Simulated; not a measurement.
Level of theory: DFT PBE, scalar-relativistic, plane waves, PAW. Cutoff 420 eV, Γ-centred meshes of about 0.25 Å⁻¹ or finer for metals and 0.3 Å⁻¹ for insulators (2π included), Gaussian smearing. Collinear spin where magnetic atoms keep a moment.

Temperature and zero-point effects are left out.

Compare these two cells of Re₂GeSe₃, each relaxed at this level.

A. (no moments)

Space group P4mm (No. 99). a = 3.035 Å, b = 3.035 Å, c = 13.114 Å, α = 90.00°, β = 90.00°, γ = 90.00°
```tsv
atom	site	symmetry	x	y	z
Re	1a	4mm	0.0000	0.0000	0.0092
Re	1b	4mm	0.5000	0.5000	0.4842
Ge	1b	4mm	0.5000	0.5000	0.1403
Se	1a	4mm	0.0000	0.0000	0.6026
Se	1a	4mm	0.0000	0.0000	0.3637
Se	1b	4mm	0.5000	0.5000	0.8999
```

B. (no moments)

Space group P-3m1 (No. 164). a = 3.116 Å, b = 3.116 Å, c = 13.009 Å, α = 90.00°, β = 90.00°, γ = 120.00°
| atom | site | symmetry | x | y | z |
| --- | --- | --- | --- | --- | --- |
| Re | 2d | 3m. | 0.3333 | 0.6667 | 0.6567 |
| Ge | 1a | -3m. | 0.0000 | 0.0000 | 0.0000 |
| Se | 2d | 3m. | 0.3333 | 0.6667 | 0.2115 |
| Se | 1b | -3m. | 0.0000 | 0.0000 | 0.5000 |

**Question.** Which is lower in energy, and by how much?

**Answer.** A is lower, by 108 meV/atom. A has space group P4mm (No. 99), 20.1 Å³/atom and no gap on its mesh; B has space group P-3m1 (No. 164), 18.2 Å³/atom and no gap. Counting Ge or Se atoms around Re (for each partner element, those within 1.25 times its shortest distance or 1.15 times the sum of covalent radii, where it is the nearest in units of that sum or under 1.3), A has Re 8 and B has Re 6. Even the lower one lies +0.16 eV/atom against the reference forms of the elements (uncorrected), so neither is stable at this level. Both come from trial cells of a structure search.

Weakly bound directions are ill-defined at this level, which has no dispersion term (P4mm, P-3m1), and this can change margins and order among such cells. These runs have no spin–orbit coupling, which can matter for Re. Trial moments fell under 0.15 μB along the way in P-3m1; another start might hold them. With atoms moved at random, A came back. B had no clear such test and can be a saddle point.

Wall time of the runs, where recorded: PBE cell relaxation (3 runs, 6 atoms), 2.7 to 6.6 min each on one thread; PBE phonon run, 15 min on 3 threads. They ran on Intel Xeon at 2.7 GHz. Launch command of the longest: `dft run input.yaml --threads 3 --pin off --max-ram 7680MiB --backend cpu --events-out ev --progress --plain --runs-dir out`. This isn't a like-for-like benchmark. The hosts were shared, and the program was a development build.
